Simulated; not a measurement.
Method: DFT PBE, scalar-relativistic, plane waves, PAW. Settings: cutoff 420 eV, Γ-centred meshes spaced at most about 0.3 Å⁻¹, and about 0.25 Å⁻¹ or finer for metals (2π included), Gaussian smearing. No spin polarisation.

All energies are static (0 K, no zero-point motion).

Compare these two cells of Zn5BiO, each relaxed at this level.

A.

```
CELL_PARAMETERS angstrom
5.39714 0.00000 0.00000
-2.69857 4.67406 0.00000
0.00000 0.00000 5.41991
ATOMIC_POSITIONS crystal
Zn 0.33333 0.66667 0.94231
Zn 0.15976 0.84024 0.35217
Zn 0.15976 0.31953 0.35217
Zn 0.68047 0.84024 0.35217
Zn 0.66667 0.33333 0.28337
Bi 0.00000 0.00000 0.85799
O 0.33333 0.66667 0.57648
```

B.

```
CELL_PARAMETERS angstrom
0.00000 4.06863 4.51342
3.54889 0.00000 4.51342
3.54889 4.06863 0.00000
ATOMIC_POSITIONS crystal
Zn 0.64569 0.15848 0.56315
Zn 0.56315 0.63268 0.64569
Zn 0.15848 0.64569 0.63268
Zn 0.63268 0.56315 0.15848
Zn 0.00000 0.00000 0.00000
Bi 0.25000 0.25000 0.25000
O 0.75000 0.75000 0.75000
```

Question: Which form is favoured at zero pressure, and by what margin per atom?

Answer: They are level within the accuracy (2 meV/atom apart, with B the lower in these runs). A has space group P3m1 (No. 156), 19.5 Å³/atom and no gap on its mesh; B has space group F222 (No. 22), 18.6 Å³/atom and no gap. In A, Zn on a site of symmetry 3m is surrounded by 1 O at 1.98 Å, 3 Zn at 2.75 Å and 3 Bi at 3.15 Å; around Bi lie 9 Zn at 3.07–3.15 Å, 3 O at 3.47 Å and 3 Zn at 3.88 Å; O has 4 Zn at 1.98–2.03 Å, 4 Zn at 3.44–3.50 Å and 3 Bi at 3.47 Å; 2 more sites not described. In B, around Zn on a site of symmetry 1 lie 1 O at 1.98 Å, 1 Zn at 2.45 Å, 2 Zn at 2.61–2.65 Å, 2 Zn at 2.84 Å, 1 Zn at 3.16 Å and 3 Bi at 3.29–3.45 Å; Bi has 16 Zn at 3.29–3.52 Å and 2 O at 3.55 Å; O has 4 Zn at 1.98 Å, 4 Zn at 3.52 Å and 2 Bi at 3.55 Å; 1 more site not described. Both come from invented guesses. The lowest form computed isn't among them: it has space group P3m1 (No. 156), 18.1 Å³/atom and lies 78 meV/atom below the best shown.

The k mesh leaves some 4 meV/atom of noise in the energy of each metallic cell. These runs have no spin–orbit coupling, which can matter for Bi. Cells relaxed within their symmetry can be saddle points. Some candidate types were left out of the draw beforehand, so a known form may be missing.
